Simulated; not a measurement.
# Ga2SbP: the cell at several levels of theory, part 2 of 2

The system is Ga2SbP as one 8-atom ordering (Pmn2_1) on the zincblende lattice, a generated structure that needn't be the ground state.

Plane waves. Earlier steps stand in the parts before.

**3. r2SCAN: cell and atoms**

The cell of step 2 is the starting point.

input.yaml

```yaml
crystal:
  lattice:
    - [4.1409215177, 0.0, 0.0]
    - [0.0, 8.3042073495, 0.0]
    - [0.0, 0.0, 5.8281610681]
  atoms:
    - { symbol: P, position: [0.0, 0.3890211652, -0.0013297745] }
    - { symbol: Ga, position: [0.5, 0.3931822302, 0.2259196057] }
    - { symbol: P, position: [0.5, 0.6109788348, 0.4986702255] }
    - { symbol: Ga, position: [0.0, 0.6068177698, 0.7259196057] }
    - { symbol: Sb, position: [0.0, 0.8666102144, -0.0010969557] }
    - { symbol: Ga, position: [0.5, 0.8520735517, 0.2765071245] }
    - { symbol: Sb, position: [0.5, 0.1333897856, 0.4989030443] }
    - { symbol: Ga, position: [0.0, 0.1479264483, 0.7765071245] }
kpoints:
  mp_grid: { grid: [6, 4, 4] }
hamiltonian:
  xc: r2scan
scf:
  occupations: { method: fermi_dirac, width: 0.02 }
relax:
  f_tol: 0.005
  cell: {}
output:
  write_density: true
  write_potential: true
  elf: true
  volumetric_format: npy
```

The run is started by

```sh
$ dft run input.yaml --threads 2 --pin off --max-ram 20275MiB --backend cpu --events-out ev --progress --plain --runs-dir out
```

Log:

```text
Engine: dft, x86_64-unknown-linux-gnu
Pseudopotentials: kind: paw
Pseudopotential: P, paw, valence charge 5, recommended cutoff 500 eV (meta_gga), P.paw
Pseudopotential: Ga, paw, valence charge 13, recommended cutoff 500 eV (meta_gga), Ga.paw
Pseudopotential: Sb, paw, valence charge 15, recommended cutoff 500 eV (meta_gga), Sb.paw
Functional definition: r2SCAN
  parameter k0 = 0.174
  parameter k1 = 0.065
  parameter a1 = 4.9479
  exchange = r2scan_x(k0 = k0, k1 = k1, a1 = a1)
  correlation = r2scan_c
Crystal: 8 atoms, lattice volume = 200.413 Å³
Basis set: ecut = 500 eV, 5057 PW (Γ), exchange–correlation on 128×256×180 points (64 copies of the dense FFT grid, shifted against one another)
Bands: 56, of which v1, the nominal top of the filled ones, is band 46 counted from 1 (45 counted from 0)
Symmetry: 4 space group operations
Space group: Pmn21 (ITA 31), of the structure as read, at distance tolerance 5.9e-5 Å
k-points: 36 of 96 (time reversal used)
Non-local potential: P, projectors of the file, l = 0: 2, l = 1: 2, l = 2: 2
Non-local potential: Ga, projectors of the file, l = 0: 2, l = 1: 2, l = 2: 3, l = 3: 1
Non-local potential: Sb, projectors of the file, l = 0: 2, l = 1: 2, l = 2: 2, l = 3: 2
PAW form: soft (Blöchl's): semilocal exchange-correlation on the pseudo side does not see the compensation charge
PAW frozen core: P, regenerated for the run's functional (the file was generated under x = pbe(κ = 0.804, μ = 0.2195149727645171), c = pbe(β = 0.06672455060314922))
PAW frozen core: Ga, regenerated for the run's functional (the file was generated under x = pbe(κ = 0.804, μ = 0.2195149727645171), c = pbe(β = 0.06672455060314922))
PAW frozen core: Sb, regenerated for the run's functional (the file was generated under x = pbe(κ = 0.804, μ = 0.2195149727645171), c = pbe(β = 0.06672455060314922))
PAW one-centre angular grid: P, 302 points (default); XC on 160 Gauss nodes
PAW one-centre angular grid: Ga, 590 points (default); XC on 160 Gauss nodes
PAW one-centre angular grid: Sb, 590 points (default); XC on 160 Gauss nodes
Initial density: superposition of atomic densities (neutral atoms: chi_scale 0, normalization atom), corrected by the library's trained network
Initial wavefunctions: pseudopotential atomic-orbital guess
Functional: x = r2scan, c = r2scan; τ floored in thin density (d = 2e-4 eV/Å³)
SCF iter   1: F=—  HF=-29680.208662 eV  |F-HF|=—  |Δ(HF+E_count)|=         —  Δρ=8.33e-3  dr2=8.15e-2  dr2_τ=1.69e-2  ethr=1.77e-3  ⟨swp⟩=7.5  Hψ=8276  notcnv=0  defer=2
preconditioner: auto → Resta (q_TF=auto, 2.396 Å⁻¹)  ε∞=3.4  [insulator: Δε(μ)=0.382 eV  Ē_g=14.485 eV  σ=0.020 eV  W_gap=1.00  n_scr=44 (ndim 8)  ℏωp=22.3 eV  f_vac=0.044  D(μ)=0.00/eV (n_scr^D=0)  ε∞_Penn≈3.4]
SCF iter   2: F=—  HF=-29680.230333 eV  |F-HF|=—  |Δ(HF+E_count)|=   2.17e-2  Δρ=2.18e-3  dr2=5.26e-3  dr2_τ=3.40e-4  ethr=8.86e-5  ⟨swp⟩=3.0  Hψ=4044  notcnv=0  defer=150
SCF iter   3: F=—  HF=-29680.228972 eV  |F-HF|=—  |Δ(HF+E_count)|=   1.36e-3  Δρ=1.85e-3  dr2=2.86e-3  dr2_τ=3.90e-5  ethr=5.71e-6  ⟨swp⟩=2.0  Hψ=3371  notcnv=0  defer=150
SCF iter   4: F=—  HF=-29680.229362 eV  |F-HF|=—  |Δ(HF+E_count)|=   3.90e-4  Δρ=4.03e-4  dr2=3.05e-4  dr2_τ=3.76e-6  ethr=3.11e-6  ⟨swp⟩=2.5  Hψ=2514  notcnv=0  defer=150
SCF iter   5: F=—  HF=-29680.229366 eV  |F-HF|=—  |Δ(HF+E_count)|=   3.95e-6  Δρ=8.18e-5  dr2=1.38e-5  dr2_τ=4.45e-7  ethr=3.32e-7  ⟨swp⟩=2.3  Hψ=2513  notcnv=0  defer=150
SCF iter   6: F=—  HF=-29680.229421 eV  |F-HF|=—  |Δ(HF+E_count)|=   5.54e-5  Δρ=2.62e-5  dr2=1.73e-6  dr2_τ=4.00e-8  ethr=1.49e-8  ⟨swp⟩=2.0  Hψ=2802  notcnv=0  defer=150
SCF iter   7: F=—  HF=-29680.229422 eV  |F-HF|=—  |Δ(HF+E_count)|=   6.73e-7  Δρ=1.19e-5  dr2=2.60e-7  dr2_τ=3.28e-9  ethr=1.89e-9  ⟨swp⟩=2.0  Hψ=3163  notcnv=0  defer=150
SCF iter   8: F=-29680.229422 eV  HF=-29680.229422 eV  |F-HF|=2.68e-9  |Δ(HF+E_count)|=   1.19e-7  Δρ=3.50e-6  dr2=3.06e-8  dr2_τ=1.23e-9  ethr=1.09e-10  ⟨swp⟩=10.0  Hψ=15409  notcnv=0
SCF 1 converged in 8 iterations: F = -29680.229422 eV  dr2 = 3.06e-8
  Residual-converged pass: ⟨swp⟩=1.0  Hψ=2160  notcnv=0  max |occ|·‖R‖ = 7.0e-9 eV (tolerance 1.0e-8 eV)  dr2=3.06e-8  dr2_τ=1.23e-9  dr2_onsite=2.02e-8  max |Δocc| = 6.0e-14
relax step   1: F+E_penalty+E_count = -29680.22942164 eV  Δ(F+E_penalty+E_count) = +0.000e0 eV  max|allowed force component| = 6.909e-2 eV/Å  Δτ_max = 0.0000 Å  P = -2.202 GPa  Ω = 200.413 Å³  (8 SCF iters, dr2 threshold 1.00e-7 eV, accepted)
Crystal: 8 atoms, lattice volume = 191.717 Å³
Basis set: ecut = 500 eV, 4883 PW (Γ), exchange–correlation on 128×256×180 points (64 copies of the dense FFT grid, shifted against one another)
Initial density: handed on by an earlier stage of this run
Initial wavefunctions: those handed on with the density
iter 1 solved again at ethr=1.44e-5 eV; its pass at ethr=3.10e-3 eV (dr2=1.33e-2 eV) is discarded
SCF iter   1: F=—  HF=-29680.165172 eV  |F-HF|=—  |Δ(HF+E_count)|=         —  Δρ=3.19e-3  dr2=1.35e-2  dr2_τ=4.15e-2  ethr=1.44e-5  ⟨swp⟩=3.4  Hψ=10009  notcnv=0
preconditioner: auto → Resta (q_TF=auto, 2.414 Å⁻¹)  ε∞=3.4  [insulator: Δε(μ)=0.719 eV  Ē_g=14.540 eV  σ=0.020 eV  W_gap=1.00  n_scr=44 (ndim 8)  ℏωp=22.8 eV  f_vac=0.025  D(μ)=0.00/eV (n_scr^D=0)  ε∞_Penn≈3.4]
SCF iter   2: F=—  HF=-29680.262804 eV  |F-HF|=—  |Δ(HF+E_count)|=   9.76e-2  Δρ=1.97e-3  dr2=4.69e-3  dr2_τ=3.19e-5  ethr=1.44e-5  ⟨swp⟩=3.3  Hψ=4052  notcnv=0
SCF iter   3: F=—  HF=-29680.263797 eV  |F-HF|=—  |Δ(HF+E_count)|=   9.93e-4  Δρ=5.57e-4  dr2=6.98e-4  dr2_τ=1.32e-5  ethr=5.09e-6  ⟨swp⟩=3.0  Hψ=3681  notcnv=0
SCF iter   4: F=—  HF=-29680.263906 eV  |F-HF|=—  |Δ(HF+E_count)|=   1.09e-4  Δρ=2.79e-4  dr2=8.66e-5  dr2_τ=2.03e-6  ethr=7.59e-7  ⟨swp⟩=2.0  Hψ=3312  notcnv=0
SCF iter   5: F=—  HF=-29680.263854 eV  |F-HF|=—  |Δ(HF+E_count)|=   5.27e-5  Δρ=9.70e-5  dr2=1.99e-5  dr2_τ=1.96e-7  ethr=9.41e-8  ⟨swp⟩=2.0  Hψ=3303  notcnv=0
SCF iter   6: F=—  HF=-29680.263855 eV  |F-HF|=—  |Δ(HF+E_count)|=   1.49e-6  Δρ=3.73e-5  dr2=2.64e-6  dr2_τ=2.45e-8  ethr=2.17e-8  ⟨swp⟩=2.0  Hψ=3312  notcnv=0
SCF iter   7: F=-29680.263856 eV  HF=-29680.263856 eV  |F-HF|=9.71e-9  |Δ(HF+E_count)|=   5.74e-7  Δρ=1.02e-5  dr2=1.88e-7  dr2_τ=1.68e-9  ethr=8.70e-10  ⟨swp⟩=10.9  Hψ=15178  notcnv=0
SCF 2 converged in 7 iterations: F = -29680.263856 eV  dr2 = 1.88e-7
  Residual-converged pass: ⟨swp⟩=1.1  Hψ=2162  notcnv=0  max |occ|·‖R‖ = 7.0e-9 eV (tolerance 1.0e-8 eV)  dr2=1.88e-7  dr2_τ=1.68e-9  dr2_onsite=3.84e-8  max |Δocc| = 3.5e-20
relax step   2: F+E_penalty+E_count = -29680.26385579 eV  Δ(F+E_penalty+E_count) = -3.443e-2 eV  max|allowed force component| = 1.901e-1 eV/Å  Δτ_max = 0.0330 Å  P = +0.756 GPa  Ω = 191.717 Å³  energy of the carried Pulay correction = +1.909e-3 eV  (7 SCF iters, dr2 threshold 8.00e-7 eV, accepted)
Crystal: 8 atoms, lattice volume = 193.680 Å³
Basis set: ecut = 500 eV, 4923 PW (Γ), exchange–correlation on 128×256×180 points (64 copies of the dense FFT grid, shifted against one another)
iter 1 solved again at ethr=6.69e-6 eV; its pass at ethr=3.10e-3 eV (dr2=6.16e-3 eV) is discarded
SCF iter   1: F=—  HF=-29680.245149 eV  |F-HF|=—  |Δ(HF+E_count)|=         —  Δρ=2.58e-3  dr2=6.23e-3  dr2_τ=1.80e-2  ethr=6.69e-6  ⟨swp⟩=2.9  Hψ=9763  notcnv=0
preconditioner: auto → Resta (q_TF=auto, 2.410 Å⁻¹)  ε∞=3.4  [insulator: Δε(μ)=0.667 eV  Ē_g=14.473 eV  σ=0.020 eV  W_gap=1.00  n_scr=44 (ndim 8)  ℏωp=22.6 eV  f_vac=0.035  D(μ)=0.00/eV (n_scr^D=0)  ε∞_Penn≈3.4]
SCF iter   2: F=—  HF=-29680.279212 eV  |F-HF|=—  |Δ(HF+E_count)|=   3.41e-2  Δρ=1.49e-3  dr2=1.52e-3  dr2_τ=1.92e-5  ethr=6.69e-6  ⟨swp⟩=3.1  Hψ=4086  notcnv=0
SCF iter   3: F=—  HF=-29680.279652 eV  |F-HF|=—  |Δ(HF+E_count)|=   4.40e-4  Δρ=6.30e-4  dr2=3.71e-4  dr2_τ=2.88e-6  ethr=1.66e-6  ⟨swp⟩=1.9  Hψ=2374  notcnv=0
SCF iter   4: F=—  HF=-29680.279854 eV  |F-HF|=—  |Δ(HF+E_count)|=   2.02e-4  Δρ=1.65e-4  dr2=4.56e-5  dr2_τ=3.33e-7  ethr=4.03e-7  ⟨swp⟩=2.9  Hψ=3356  notcnv=0
SCF iter   5: F=—  HF=-29680.279857 eV  |F-HF|=—  |Δ(HF+E_count)|=   2.22e-6  Δρ=5.03e-5  dr2=4.72e-6  dr2_τ=5.68e-8  ethr=4.96e-8  ⟨swp⟩=2.0  Hψ=3310  notcnv=0
SCF iter   6: F=-29680.279857 eV  HF=-29680.279857 eV  |F-HF|=1.71e-7  |Δ(HF+E_count)|=   3.88e-7  Δρ=1.24e-5  dr2=3.65e-7  dr2_τ=6.59e-9  ethr=8.70e-10  ⟨swp⟩=11.0  Hψ=17469  notcnv=0
SCF 3 converged in 6 iterations: F = -29680.279857 eV  dr2 = 3.65e-7
relax step   3: F+E_penalty+E_count = -29680.27985715 eV  Δ(F+E_penalty+E_count) = -1.600e-2 eV  max|allowed force component| = 1.505e-2 eV/Å  Δτ_max = 0.0289 Å  P = -0.048 GPa  Ω = 193.680 Å³  energy of the carried Pulay correction = +1.471e-3 eV  (6 SCF iters, dr2 threshold 8.00e-7 eV, accepted)
[... 10 lines left out ...]
relax step   4: F+E_penalty+E_count = -29680.27997547 eV  Δ(F+E_penalty+E_count) = -1.183e-4 eV  max|allowed force component| = 6.250e-3 eV/Å  Δτ_max = 0.0027 Å  P = -0.010 GPa  Ω = 193.589 Å³  energy of the carried Pulay correction = +1.491e-3 eV  (5 SCF iters, dr2 threshold 2.49e-8 eV, accepted)
[... 10 lines left out ...]
relax step   5: F+E_penalty+E_count = -29680.28000202 eV  Δ(F+E_penalty+E_count) = -2.655e-5 eV  max|allowed force component| = 1.759e-3 eV/Å  Δτ_max = 0.0008 Å  P = -0.001 GPa  Ω = 193.564 Å³  energy of the carried Pulay correction = +1.497e-3 eV  (6 SCF iters, dr2 threshold 2.44e-9 eV, accepted)
Basis set: ecut = 500 eV, 4931 PW (Γ), exchange–correlation on 120×240×180 points (64 copies of the dense FFT grid, shifted against one another)
Initial wavefunctions: pseudopotential atomic-orbital guess (no wavefunctions were taken with the density)
iter 1 solved again at ethr=6.65e-7 eV; its pass at ethr=3.10e-3 eV (dr2=6.12e-4 eV) is discarded
SCF iter   1: F=—  HF=-29680.278650 eV  |F-HF|=—  |Δ(HF+E_count)|=         —  Δρ=3.82e-5  dr2=1.01e-6  dr2_τ=7.60e-7  ethr=6.65e-7  ⟨swp⟩=3.3  Hψ=14099  notcnv=0
eigensolver tolerance schedule: the retry pair's looser diagonalisation over-reported the residual by 604.44 of it (diagonalisation noise at 0.15 of the residual, at the tolerance the schedule requests for it); recorded, not acted on — ethr = c·dr2/N_el stays at c = 1.0e-1
SCF iter   2: F=—  HF=-29680.278628 eV  |F-HF|=—  |Δ(HF+E_count)|=   2.19e-5  Δρ=2.79e-5  dr2=6.81e-7  dr2_τ=2.31e-8  ethr=1.10e-9  ⟨swp⟩=3.0  Hψ=4046  notcnv=0
SCF iter   3: F=—  HF=-29680.278628 eV  |F-HF|=—  |Δ(HF+E_count)|=   1.84e-7  Δρ=3.67e-6  dr2=1.76e-8  dr2_τ=2.33e-9  ethr=7.41e-10  ⟨swp⟩=2.0  Hψ=3312  notcnv=0
SCF iter   4: F=—  HF=-29680.278628 eV  |F-HF|=—  |Δ(HF+E_count)|=   5.61e-8  Δρ=1.64e-6  dr2=3.33e-9  dr2_τ=4.96e-11  ethr=1.91e-11  ⟨swp⟩=2.1  Hψ=3314  notcnv=0
SCF iter   5: F=—  HF=-29680.278628 eV  |F-HF|=—  |Δ(HF+E_count)|=   1.41e-9  Δρ=9.04e-7  dr2=7.06e-10  dr2_τ=2.77e-11  ethr=3.62e-12  ⟨swp⟩=2.0  Hψ=3398  notcnv=0
SCF iter   6: F=-29680.278628 eV  HF=-29680.278628 eV  |F-HF|=2.18e-11  |Δ(HF+E_count)|=  1.35e-10  Δρ=2.93e-7  dr2=6.48e-11  dr2_τ=1.35e-12  ethr=1.00e-12  ⟨swp⟩=6.9  Hψ=11966  notcnv=0
SCF 6 converged in 6 iterations: F = -29680.278628 eV  dr2 = 6.48e-11
relax step   6: F+E_penalty+E_count = -29680.27862803 eV  Δ(F+E_penalty+E_count) = +1.374e-3 eV  max|allowed force component| = 1.769e-3 eV/Å  Δτ_max = 0.0000 Å  P = -0.007 GPa  Ω = 193.564 Å³  stress off target by 1.28e-2 GPa  SCF on the basis re-selected at this cell (its energy is not comparable with the rows above)  (6 SCF iters)
basis re-selected at this cell: Δ(F+E_penalty+E_count) = +1.374e-3 eV, ΔP = -0.006 GPa vs the last step (what re-selecting the basis moved, of the pressure what is left beyond the Pulay correction that the steps carried, after the strain that the cell walked since its last selection, with what the two solves' SCF thresholds leave and, on support functions, any second-order correction that the steps lacked; it is no measure of the basis error at this ecutwfc). The dense FFT grid was sized anew with the basis: this SCF ran on 30×60×45 points, the steps before it on 32×64×45, so part of this shift can come from that change (see relax.cell in the input reference). This SCF's stress stands 1.28e-2 GPa from its target on what of the cell is left free (relax.cell.stress_tol is 5.00e-2 GPa) and its largest allowed force component is 1.77e-3 eV/Å (relax.f_tol is 5.00e-3 eV/Å): within both
SCF converged after 6 iterations
Free energy (F): -29680.278628 eV
Harris-Foulkes:  -29680.278628 eV  (|F-HF|=2.18e-11)
Internal energy: -29680.278628 eV  (E = F + TS)
E sigma→0 (E₀):  -29680.278628 eV
Fermi energy:    8.130442 eV
--- Per-component energies (eV) ---
  E_band       = -681.411601
  E_kinetic    = 1013.250518
  E_local      = -12304.783056  (includes V_loc(G=0)·N_el)
  E_nonlocal   = 2501.508971
  E_hartree    = 5691.171293
  E_xc         = -620.073115
  E_vxc        = -572.383242  (∫ρ·V_xc dr)
  E_paw        = -18373.193471  (= ΣΔE_a)
  E_vpaw       = -2733.457507  (= ΣTr[D̂ρ^β])
  E_aug_tail   = -0.000165  (compensation charges beyond the density's cutoff)
  E_vtau       = 32.110809  (kinetic-family band-sum trace: ∫τ·v_τ [+ j·A + Jᵃ·Aᵃ] dr)
  E_ewald      = -7586.377713
  E_core_change = -1.781890  (= ΣΔE_core)
  E_smearing   = -0.000000  (= −TS)
  E_closure    = 0.000000  (closes the sum)
  Σ components = -29680.278628   (vs F -29680.278628, Δ=0.00e0)
--- Forces (eV/Å), atoms counted from 1 ---
  atom   1  P      0.00000000     0.00131195     0.00147134
  atom   2  Ga     0.00000000     0.00024778    -0.00088204
  atom   3  P      0.00000000    -0.00131195     0.00147134
  atom   4  Ga     0.00000000    -0.00024778    -0.00088204
  atom   5  Sb     0.00000000     0.00176852     0.00022550
  atom   6  Ga     0.00000000     0.00080283    -0.00081129
  atom   7  Sb     0.00000000    -0.00176852     0.00022550
  atom   8  Ga     0.00000000    -0.00080283    -0.00081129
  max |Σ_I F_I| component: 7.01e-6 eV/Å
--- Stress (GPa, compression-positive) ---
       -0.012847       0.000000       0.000000
        0.000000      -0.002519       0.000000
        0.000000       0.000000      -0.004596
  P = ⅓ Tr σ = -0.0067 GPa (-0.067 kbar)
--- Band table (eV; the first three rows and the last of 36) ---
  k-point 0: bands = ["-21.7421", "-21.7403", "-21.7381", "-21.7362", "-21.7356", "-21.7310", "-21.7127", "-21.7107", "-21.7075", "-21.7045", "-8.1151", "-8.0655", "-8.0408", "-8.0291", "-8.0193", "-7.9965", "-7.9747", "-7.9637", "-7.9501", "-7.9448", "-7.8352", "-7.8260", "-7.8138", "-7.7847", "-7.7768", "-7.7717", "-7.7412", "-7.7325", "-7.7310", "-7.7281", "-5.2496", "-3.5873", "-3.2219", "-2.0612", "0.3470", "1.7266", "1.7544", "3.9210", "3.9322", "4.2747", "4.6600", "5.7082", "6.4158", "7.2476", "7.2978", "7.7699", "8.4593", "8.6515", "8.8394", "10.2463", "10.5039", "10.8680", "11.0521", "11.0535", "12.8850", "12.9059"]
  k-point 1: bands = ["-21.7416", "-21.7396", "-21.7387", "-21.7363", "-21.7356", "-21.7319", "-21.7123", "-21.7110", "-21.7070", "-21.7048", "-8.1094", "-8.0751", "-8.0380", "-8.0249", "-8.0224", "-8.0023", "-7.9722", "-7.9639", "-7.9484", "-7.9452", "-7.8341", "-7.8285", "-7.8100", "-7.7834", "-7.7832", "-7.7742", "-7.7394", "-7.7321", "-7.7315", "-7.7284", "-5.0163", "-3.7225", "-3.1225", "-2.6153", "1.0510", "1.0871", "1.4585", "4.4948", "4.6543", "4.9749", "5.1699", "5.5709", "5.5913", "6.5055", "6.6821", "7.2522", "8.5918", "9.3294", "9.3387", "10.1129", "10.1635", "10.6365", "11.8598", "11.9019", "12.0289", "12.0335"]
  k-point 2: bands = ["-21.7401", "-21.7401", "-21.7379", "-21.7379", "-21.7338", "-21.7338", "-21.7116", "-21.7116", "-21.7058", "-21.7058", "-8.0940", "-8.0940", "-8.0304", "-8.0304", "-8.0143", "-8.0143", "-7.9670", "-7.9670", "-7.9464", "-7.9464", "-7.8322", "-7.8322", "-7.7979", "-7.7979", "-7.7792", "-7.7792", "-7.7354", "-7.7354", "-7.7296", "-7.7296", "-4.3802", "-4.3802", "-2.9413", "-2.9413", "0.6286", "0.6286", "3.3643", "3.3643", "5.0577", "5.0577", "5.4356", "5.4356", "6.3704", "6.3704", "6.7438", "6.7438", "8.4641", "8.4641", "9.4363", "9.4363", "10.6047", "10.6047", "11.8188", "11.8188", "12.2042", "12.2042"]
  k-point 35: bands = ["-21.7389", "-21.7389", "-21.7367", "-21.7367", "-21.7347", "-21.7347", "-21.7082", "-21.7082", "-21.7047", "-21.7047", "-8.1059", "-8.1059", "-8.0237", "-8.0237", "-8.0032", "-8.0032", "-7.9603", "-7.9603", "-7.9570", "-7.9570", "-7.8308", "-7.8308", "-7.8034", "-7.8034", "-7.7771", "-7.7771", "-7.7374", "-7.7374", "-7.7293", "-7.7293", "-3.4974", "-3.4974", "-2.1031", "-2.1031", "0.5325", "0.5325", "1.0555", "1.0555", "3.8351", "3.8351", "4.2361", "4.2361", "5.1449", "5.1449", "5.6509", "5.6509", "10.3149", "10.3149", "10.6676", "10.6676", "11.1563", "11.1563", "11.9577", "11.9577", "13.3658", "13.3658"]
--- Relaxed structure (5 steps of the walk, 5 accepted, 1 SCFs on fresh bases) ---
  F+E_penalty+E_count = -29680.27862803 eV   max|allowed force component| = 1.769e-3 eV/Å   (the final SCF, on the basis selected at the relaxed cell)
  cell:  # Å, volume = 193.5640 Å³
    - [4.0953864465082646, 0.0, 0.0]
    - [0.0, 8.208294532876135, 0.0]
    - [0.0, 0.0, 5.758067928515415]
  atoms:
    - { symbol: P, position: [-7.267139754381286e-37, 0.38876552538860765, -0.001392177412669042] }
    - { symbol: Ga, position: [0.49999999999999994, 0.39303559968118523, 0.22598837464571964] }
    - { symbol: P, position: [0.49999999999999994, 0.6112344746113926, 0.4986078225873309] }
    - { symbol: Ga, position: [-7.267139754381286e-37, 0.6069644003188147, 0.7259883746457197] }
    - { symbol: Sb, position: [-7.267139754381286e-37, 0.8663843488422669, -0.0008135644521092635] }
    - { symbol: Ga, position: [0.49999999999999994, 0.8526844910525389, 0.2762173672190586] }
    - { symbol: Sb, position: [0.49999999999999994, 0.13361565115773308, 0.4991864355478907] }
    - { symbol: Ga, position: [5.0869978280669e-36, 0.14731550894746107, 0.7762173672190587] }
```

It took 2.3 min on 2 threads of AMD EPYC 7R13 (Zen 3), shared host; peak memory 1.3 GiB.

Step by step:

```tsv
step	energy change (meV/atom)	largest force (eV/Å)	pressure (GPa)	volume (Å³/atom)
1	0.0	0.0691	-2.20	25.052
2	-4.3	0.1901	0.76	23.965
3	-6.3	0.0150	-0.05	24.210
4	-6.3	0.0063	-0.01	24.199
5	-6.3	0.0018	0.00	24.195
6	-6.2	0.0018	-0.01	24.195
```

Step 6 solves the same cell on a plane-wave basis chosen anew, so the energy can jump there without a move.

The table lists every geometry solved, with passes on a fresh basis, whose energies don't compare exactly with the rows above.

|  | before | after | change |
| --- | --- | --- | --- |
| a (Å) | 4.141 | 4.095 | -1.10 % |
| b (Å) | 8.304 | 8.208 | -1.15 % |
| c (Å) | 5.828 | 5.758 | -1.20 % |
| volume (Å³/atom) | 25.052 | 24.196 | -3.42 % |
| shortest distance (Å) | 2.384 | 2.360 | -1.04 % |
| space group | Pmn2_1 | Pmn2_1 | same |

**4. The cells side by side**

What follows sums up all 2 parts.

```
 level  a (Å)  b (Å)  c (Å)  volume (Å³/atom)  space group  SCF geometries
   PBE  4.141  8.304  5.828            25.052       Pmn2_1               7
r2SCAN  4.095  8.208  5.758            24.196       Pmn2_1               6
```

**Reading.** From the start to the first minimum the volume moved by +14.5 %. The volume runs from r2SCAN (least) to PBE (most), a spread of 3.5 %, or 1.2 % in length if all axes shared it alike.
